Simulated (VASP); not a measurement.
# C₂H₄O: harmonic vibrations of a molecule

C₂H₄O, molecule in box, 7 atoms in the cell. PBE, harmonic vibrations; PAW potentials C, O, H (PBE set).

## Input

INCAR.step1:
```
SYSTEM = H4C2O
  PREC = Accurate
  ENCUT = 400
  EDIFF = 1E-8
  ISMEAR = 0
  SIGMA = 0.01
  ISYM = 0
  LREAL = .False.
  LASPH = .True.
  NELM = 100
  ALGO = Normal
  LWAVE = .False.
  LCHARG = .False.
  IBRION = 2
  NSW = 60
  ISIF = 2
  EDIFFG = -0.002
  POTIM = 0.5
```

INCAR.step2, as INCAR.step1 but for:
```
- IBRION = 2
- NSW = 60
- ISIF = 2
- EDIFFG = -0.002
- POTIM = 0.5
+ IBRION = 5
+ NFREE = 2
+ POTIM = 0.015
+ NSW = 1
```

KPOINTS:
```
k-points
0
Gamma
  1 1 1
```

POSCAR.step1:
```
H4C2O
1.0
   12.0000000000      0.0000000000      0.0000000000
    0.0000000000     11.0000000000      0.0000000000
    0.0000000000      0.0000000000     12.0000000000
C O H
2 1 4
Direct
    0.4433000000      0.4590318200      0.4765416700
    0.5478416700      0.4987681800      0.5266000000
    0.4653500000      0.5838954500      0.4946583300
    0.4420750000      0.4306863600      0.3897750000
    0.3788083300      0.4199227300      0.5290916700
    0.5600916700      0.4888227300      0.6158916700
    0.6233583300      0.4995863600      0.4765750000
```

Commands (each step's output is kept before the next begins):
```
cat potpaw_PBE.64/C/POTCAR potpaw_PBE.64/O/POTCAR potpaw_PBE.64/H/POTCAR > POTCAR
cp INCAR.step1 INCAR
cp POSCAR.step1 POSCAR
mpirun -np 4 vasp_gam > vasp.out
cp CONTCAR POSCAR
cp INCAR.step2 INCAR
mpirun -np 4 vasp_gam > vasp.out
```

## Result

- Vibrations (cm⁻¹; a negative value is imaginary): 3112, 3097, 3025, 3019, 1485, 1451, 1274, 1134, 1126, 1115, 1105, 1010, 880, 830, 793
- Zero-point energy (eV): 1.516
- Translations and rotations, which should read zero (cm⁻¹): -28, -16, -10, 2, 11, 12
- Vibrational entropy at 298 K (meV/K): 0.040
- Displaced cells: 42
- Ionic steps, all stages: 66
- Electronic steps, all stages: 1070

VASP 6.6.1 took 1337 s on 4 cores (AMD EPYC 7R13 (Zen 3)), a shared host.
